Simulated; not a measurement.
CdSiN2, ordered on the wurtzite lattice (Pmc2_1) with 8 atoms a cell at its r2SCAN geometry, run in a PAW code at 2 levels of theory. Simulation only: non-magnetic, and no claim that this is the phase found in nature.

The PBE+SOC input:
```yaml
crystal:
  lattice:
    - [3.0222122671, 0.0, 0.0]
    - [0.0, 5.9504568163, 0.0]
    - [0.0, 0.0, 5.2727358071]
  atoms:
    - { symbol: Cd, position: [0.0, 0.3344610856, 0.0030109969] }
    - { symbol: Si, position: [0.5, 0.8537897185, -0.0007356518] }
    - { symbol: Si, position: [0.5, 0.1462102815, 0.4992643482] }
    - { symbol: Cd, position: [0.0, 0.6655389144, 0.5030109969] }
    - { symbol: "N", position: [0.0, 0.2940114942, 0.5728287067] }
    - { symbol: "N", position: [0.5, 0.9011182469, 0.6748959481] }
    - { symbol: "N", position: [0.5, 0.0988817531, 0.1748959481] }
    - { symbol: "N", position: [0.0, 0.7059885058, 0.0728287067] }
kpoints:
  mp_grid: { grid: [8, 4, 6] }
  band_path:
    path:
      - [0.0, 0.0, 0.0]
      - [0.5, 0.0, 0.0]
      - [0.5, 0.5, 0.0]
      - [0.0, 0.5, 0.0]
      - [0.0, 0.0, 0.5]
      - [0.5, 0.0, 0.5]
      - [0.5, 0.5, 0.5]
      - [0.0, 0.5, 0.5]
      - [0.0, -0.088542, 0.0]
    npoints: 1
hamiltonian:
  xc: pbe
scf:
  occupations: { method: fermi_dirac, width: 0.02 }
  n_extra_bands: 12
magnetization:
  noncollinear: true
  spin_orbit: true
output:
  forces: true
  stress: true
  eigenvalues: true
```

Main results, then, where recorded, the levels near the gap in eV from the Fermi energy (columns number the bands from 0), one row a point of the path (Γ, X, S, Y, Z, U, R, T, Y–Γ (0.82)):
```
Crystal: 8 atoms, lattice volume = 94.822 Å³
Symmetry: 4 space group operations + 4 with time reversal
Magnetic group: BNS 26.67 (UNI 165)
```
```
Basis set: ecut = 420 eV, 1849 PW (Γ)
Bands: 80, of which v1, the nominal top of the filled ones, is band 68 counted from 1 (67 counted from 0)
k-points: 60 of 192 (time reversal used)
Free energy (F): -19325.503193 eV
Fermi energy:    12.203769 eV
--- Forces (eV/Å), atoms counted from 1 ---
  atom   1  Cd      0.00000      0.04955    -0.04873
  atom   2  Si      0.00000    -0.08736      0.03662
  atom   3  Si      0.00000      0.08736      0.03662
  atom   4  Cd      0.00000    -0.04955    -0.04873
  atom   5  N       0.00000      0.12620      0.07373
  atom   6  N       0.00000    -0.10233    -0.06161
  atom   7  N       0.00000      0.10233    -0.06161
  atom   8  N       0.00000    -0.12620      0.07373
--- Stress (GPa, compression-positive) ---
        4.290355       0.000000       0.000000
        0.000000       4.368466       0.000000
        0.000000       0.000000       4.981174
  P = ⅓ Tr σ = 4.5467 GPa (45.467 kbar)
```
```tsv
band_58	band_59	band_60	band_61	band_62	band_63	band_64	band_65	band_66	band_67	band_68	band_69	band_70	band_71	band_72	band_73
-2.261	-2.261	-2.058	-2.058	-1.869	-1.869	-0.826	-0.826	-0.605	-0.605	0.583	0.583	2.894	2.894	4.209	4.209
-3.303	-3.303	-3.273	-3.273	-2.959	-2.959	-2.527	-2.527	-2.454	-2.454	3.299	3.299	3.893	3.893	4.042	4.042
-3.486	-3.486	-2.693	-2.693	-2.337	-2.337	-1.955	-1.955	-1.644	-1.644	2.949	2.949	3.425	3.425	3.686	3.686
-3.445	-3.445	-2.741	-2.741	-2.493	-2.493	-1.027	-1.027	-0.633	-0.633	2.417	2.417	2.959	2.959	4.050	4.050
-3.377	-3.377	-1.901	-1.901	-1.901	-1.901	-0.822	-0.822	-0.822	-0.822	2.277	2.277	2.277	2.277	4.039	4.039
-3.936	-3.936	-3.440	-3.440	-3.440	-3.440	-0.995	-0.995	-0.995	-0.995	3.430	3.430	3.430	3.430	4.796	4.796
-3.023	-3.023	-2.646	-2.646	-2.646	-2.646	-1.589	-1.589	-1.589	-1.589	2.715	2.715	2.715	2.715	4.064	4.064
-3.811	-3.811	-1.955	-1.955	-1.955	-1.955	-0.968	-0.968	-0.968	-0.968	2.838	2.838	2.838	2.838	3.768	3.768
-2.344	-2.339	-2.158	-2.153	-1.927	-1.920	-0.844	-0.842	-0.605	-0.605	0.697	0.698	2.966	2.970	4.191	4.195
```

With PBE+SOC the valence top lies at Y–Γ (0.82 of the way from Y) and the conduction bottom at Γ, 1.188 eV higher; the smallest vertical gap, at Γ, is 1.188 eV. Least and direct gap differ so little that the kind isn't settled.

Question: In the first input these blocks are replaced (the band path and keys that only write files left aside):
```yaml
hamiltonian:
  xc: r2scan
scf:
  occupations: { method: fixed }
  n_extra_bands: 6
```
(magnetization left out)
What comes out?

Answer:
```
Basis set: ecut = 500 eV, 2437 PW (Γ)
Bands: 40, of which v1, the nominal top of the filled ones, is band 34 counted from 1 (33 counted from 0)
k-points: 60 of 192 (time reversal used)
Free energy (F): -19358.909003 eV
Fermi energy:    11.377333 eV
--- Forces (eV/Å), atoms counted from 1 ---
  atom   1  Cd      0.00000    -0.00063      0.00010
  atom   2  Si      0.00000    -0.00165      0.00262
  atom   3  Si      0.00000      0.00165      0.00262
  atom   4  Cd      0.00000      0.00063      0.00010
  atom   5  N       0.00000      0.00050    -0.00127
  atom   6  N       0.00000    -0.00019    -0.00147
  atom   7  N       0.00000      0.00019    -0.00147
  atom   8  N       0.00000    -0.00050    -0.00127
--- Stress (GPa, compression-positive) ---
        0.001832       0.000000       0.000000
        0.000000      -0.001276       0.000000
        0.000000       0.000000       0.002370
  P = ⅓ Tr σ = 0.0010 GPa (0.010 kbar)
```
```tsv
band_29	band_30	band_31	band_32	band_33	band_34	band_35	band_36
-1.649	-1.467	-1.274	-0.221	0.000	1.536	3.979	5.429
-2.704	-2.690	-2.330	-1.919	-1.880	4.353	5.020	5.118
-2.928	-2.120	-1.722	-1.340	-1.042	3.965	4.515	4.810
-2.889	-2.155	-1.918	-0.427	-0.026	3.390	4.026	5.251
-2.813	-1.303	-1.303	-0.219	-0.219	3.278	3.278	5.212
-3.386	-2.850	-2.850	-0.389	-0.389	4.489	4.489	5.964
-2.433	-2.077	-2.077	-0.998	-0.998	3.755	3.755	5.232
-3.269	-1.357	-1.357	-0.367	-0.367	3.888	3.888	4.902
-1.727	-1.564	-1.332	-0.239	0.001	1.651	4.050	5.409
```
The r2SCAN gap is indirect, 1.535 eV (Y–Γ (0.82 of the way from Y) to Γ), below the direct gap of 1.536 eV at Γ. Least and direct gap differ so little that the kind isn't settled. The mean stress is close to zero (0.00 GPa).

Totals of different functionals, or with and without spin-orbit coupling, can't be compared.

Only the levels marked +SOC include spin-orbit coupling.

Time and hardware: 5 timed runs behind this (inputs of 8 atoms) took 11 to 65 s of wall time each (median 21 s), on 2 threads of AMD EPYC 7R13 (Zen 3), plus one NVIDIA H100 GPU for one of the runs. Of these: PBE band structure, 15 s on 2 threads; r2SCAN single point, 21 s on 2 threads; PBE relaxation, 65 s on 2 threads; r2SCAN relaxation, 65 s on 2 threads. Launch command of the longest: `dft run input.yaml --threads 2 --pin off --max-ram 29491MiB --backend cpu --events-out ev --progress --plain --runs-dir out`. This isn't a like-for-like benchmark. The hosts were shared, so the times are rough. The program was a development build.
